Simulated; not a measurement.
## Relativity in LuBi

```
CELL_PARAMETERS angstrom
0.00000 3.11766 3.11766
3.11766 0.00000 3.11766
3.11766 3.11766 0.00000
ATOMIC_POSITIONS crystal
Lu 0.00000 0.00000 0.00000
Bi 0.50000 0.50000 0.50000
```

Atoms are numbered in the order listed.

The cell was built from the rocksalt type and relaxed in the same program, and has space group Fm-3m; it needn't be a known or the stable phase.

One fixed cell is solved with PBE by all-electron LAPW under different relativistic treatments. Pressure is positive in compression.

Numerical set-up: a Γ-centred 10×10×10 k mesh, Fermi–Dirac smearing of 0.08 eV, basis error target 0.5 meV/atom, no spin polarisation.

(1) Order the settings by the pressure that they give at this fixed cell, lowest first.
A. scalar-relativistic
B. non-relativistic
C. with spin–orbit coupling

Answers

(1) C (-0.41 GPa), A (0.00 GPa), B (4.26 GPa).

Cost: 3 timed runs behind this (inputs of 2 atoms) took 17 s to 3.5 min of wall time each, on one thread of Intel Xeon Platinum 8259CL (Skylake/Cascade Lake), where recorded. Some hosts were shared, so the times are rough. The program was a development build.
